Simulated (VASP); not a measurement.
## MoSeS: relaxation of cell and atoms with r2SCAN+rVV10

Slab: MoSeS, a slab with vacuum.

```
Mo S Se
1.0
     3.23896    0.00000    0.00000
    -1.61948    2.80502    0.00000
     0.00000    0.00000   21.22900
Mo S Se
1 1 1
Direct
  0.00000 0.00000 0.50268
  0.33333 0.66667 0.57440
  0.33333 0.66667 0.42292
```

The cell was built by a generator and needn't be a form met in nature.

```
Program                : VASP 6.6.1
Task                   : relaxation of cell and atoms
Functional             : r2SCAN
Dispersion             : rVV10
Potentials or basis    : VASP PAW PBE potentials, release 64 (Mo_sv, S, Se)
Cutoff                 : 600 eV
k mesh                 : 12 × 12 × 1
Occupations            : gaussian, width 0.03 eV
Spin                   : collinear spin, ferromagnetic start
Starting moments       : [1.0, 0.0, 0.0] μB
Further INCAR settings : ALGO = Normal; EDIFF = 1e-07; AMIX = 0.2; BMIX = 0.0001; IBRION = 2; EDIFFG = -0.005; NSW = 90; ISIF = 3
```

The relaxed volume is 64.32 Å³/atom, the relaxed cell is a = 3.240 Å, b = 3.240 Å, c = 21.229 Å, α = 90.00°, β = 90.00°, γ = 120.00° and the space group after relaxing (to 0.05 Å) is P3m1 (No. 156). The energy gained by relaxing is 0.0 meV/atom, the ionic steps are 3 and the band gap on the k mesh is 1.67 eV, indirect (least direct gap 1.69 eV). The net moment is 0.00 μB per cell and the valence electrons inside the program's atomic spheres are Mo 12.38; S 3.71; Se 3.93.

Forces in eV/Å, atoms in the order of the input:
```
Mo   0.000  0.000  0.000
S    0.000  0.000 -0.002
Se   0.000  0.000  0.002
```

Final structure:
```
Mo S Se
1.0
     3.23966    0.00000    0.00000
    -1.61983    2.80563    0.00000
     0.00000    0.00000   21.22900
Mo S Se
1 1 1
Cartesian
  0.0000 0.0000 10.6714
  0.0000 1.8704 12.1940
  0.0000 1.8704 8.9780
```

Levels at points of the mesh, in eV from the valence-band top:
Spin up:
```csv
k point,band 10,band 11,band 12,band 13,band 14,band 15,band 16,band 17
"(0.00, 0.00, 0.00)",-2.02,-1.32,-1.32,0.00,2.99,2.99,3.33,3.33
"(0.50, 0.00, 0.00)",-3.18,-2.01,-0.88,-0.66,2.23,2.67,4.01,4.45
```
Spin down:
```tsv
k point	band 10	band 11	band 12	band 13	band 14	band 15	band 16	band 17
(0.00, 0.00, 0.00)	-2.02	-1.32	-1.32	0.00	2.99	2.99	3.33	3.33
(0.50, 0.00, 0.00)	-3.18	-2.01	-0.88	-0.66	2.23	2.67	4.01	4.45
```

Run time: 38 min on 2 MPI ranks on Intel(R) Xeon(R) Platinum 8259CL CPU @ 2.50GHz (Skylake/Cascade Lake), with other jobs on the host, peak memory 1.1 GiB a rank.

Caveat: the PAW data sets were made with another functional, which shifts forces and pressure a little. r2SCAN opens gaps a little over a GGA but as a rule still falls short of measured ones.
